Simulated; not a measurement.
## Charge transition levels of Ta started on a Si site next to H started in the widest void in α-quartz SiO2

Supercell of 73 atoms (a = 9.902 Å, b = 9.902 Å, c = 10.886 Å, α = 90.00°, β = 90.00°, γ = 120.00°), the single k point (¼, ¼, ¼) without its symmetry partners, the program with PAW and plane waves, without spin–orbit coupling. Each charge state was relaxed with PBEsol; other functionals are single points on PBEsol atoms; where several starts ran, each row takes the lowest. The valence top and gap of the host come from its small cell on a dense mesh, with the band extrema sought between the mesh points, lined up by the mean potential. Energies hold the monopole and alignment terms (assumed dielectric constant 4.5) and put the Fermi level at the host's valence top.

PBEsol (host gap 5.72 eV):

| charge | energy less that of q = +1 (eV) | moment (μB) | nearest atoms to the placed atom or the middle of the vacant sites (Å) |
| --- | --- | --- | --- |
| +1 | 0.000 | 1.0 | O 1.83, O 1.84, O 1.84, O 1.84 |
| 0 | 1.062 | 0 (no spin) | H 1.77, O 1.86, O 1.89, O 1.91 |

(1) Where do the PBEsol transition levels lie? A level (q/q′) is [E(q′) − E(q)]/(q − q′).

HSE06 (host gap 7.67 eV):

| charge | energy less that of q = +1 (eV) | moment (μB) | nearest atoms to the placed atom or the middle of the vacant sites (Å) |
| --- | --- | --- | --- |
| +1 | 0.000 | 1.0 | O 1.83, O 1.84, O 1.84, O 1.84 |
| 0 | 2.202 | 0 (no spin) | H 1.77, O 1.86, O 1.89, O 1.91 |

(2) Where do the HSE06 transition levels lie? A level (q/q′) is [E(q′) − E(q)]/(q − q′).

r²SCAN (host gap 6.49 eV):

```tsv
charge	energy less that of q = +1 (eV)	moment (μB)	nearest atoms to the placed atom or the middle of the vacant sites (Å)
+1	0.000	1.0	O 1.83, O 1.84, O 1.84, O 1.84
0	1.429	0 (no spin)	H 1.77, O 1.86, O 1.89, O 1.91
```

(3) Where do the r²SCAN transition levels lie? A level (q/q′) is [E(q′) − E(q)]/(q − q′).

(4) By HSE06 the formation energies against the elements at the valence top are 0.09 eV (q = +1), 2.28 eV (q = 0). Which of these states is stable with the Fermi level 5.75 eV above the valence top?

Each state relaxed from few starts and may have missed a lower structure; the structure can change with the charge, also beyond the atoms listed.

## Answers

(1) Among the charges computed, from the valence top: (+1/0) at 1.06 eV.

(2) Among the charges computed, from the valence top: (+1/0) at 2.20 eV.

(3) Among the charges computed, from the valence top: (+1/0) at 1.43 eV.

(4) E(q) + q·E_F gives 5.84 eV (q = +1), 2.28 eV (q = 0), so q = 0 (charges beyond the list could lie lower).

All three functionals put the (+1/0) level low in the gap, so of the two charges computed the neutral one is favoured over most of the Fermi-level range. The reason is probably the formation of a Ta–H bond. In the neutral state hydrogen sits 1.77 Å from tantalum, a normal hydride distance, and the bond can be read as Ta(V) with H⁻: hydrogen takes up the extra electron that a group 5 atom brings to a silicon site. In the positive state the four short, nearly equal Ta–O distances suggest that tantalum is already d⁰, which would place the unpaired spin on a hydrogen atom away from the metal rather than in a Ta 5d orbital. The level then reflects hydride formation more than the filling of a d state. It rises in the same order as the host gap, probably in large part because the valence top moves down. With so large a rearrangement between the charges, vertical ionisation or capture energies could lie far from this thermodynamic level.

Wall time of the runs, where recorded: PBEsol single point (6 runs), 1.5 to 27 s each on 7 to 8 threads, plus one NVIDIA GB300 GPU for 4 of the runs; r2SCAN single point (8 runs), 1.8 to 38 s each on 2 to 8 threads, plus one NVIDIA GB200 or GB300 GPU for 4 of the runs; HSE06 single point (8 runs), 2.8 s to 23 min each on 2 to 8 threads, plus one NVIDIA GB200 or GB300 GPU for 4 of the runs; PBEsol relaxation (2 runs, 73 atoms), 9.4 s to 2.2 min each on 7 to 8 threads, plus one NVIDIA GB200 GPU for one of the runs. They ran on 2 to 8 threads of Arm Neoverse V2 (where recorded), plus one NVIDIA GB200 or GB300 GPU for 13 of the runs. Each time covers all that its run computed. Some machines were shared, so the times are rough. The program was a development build.
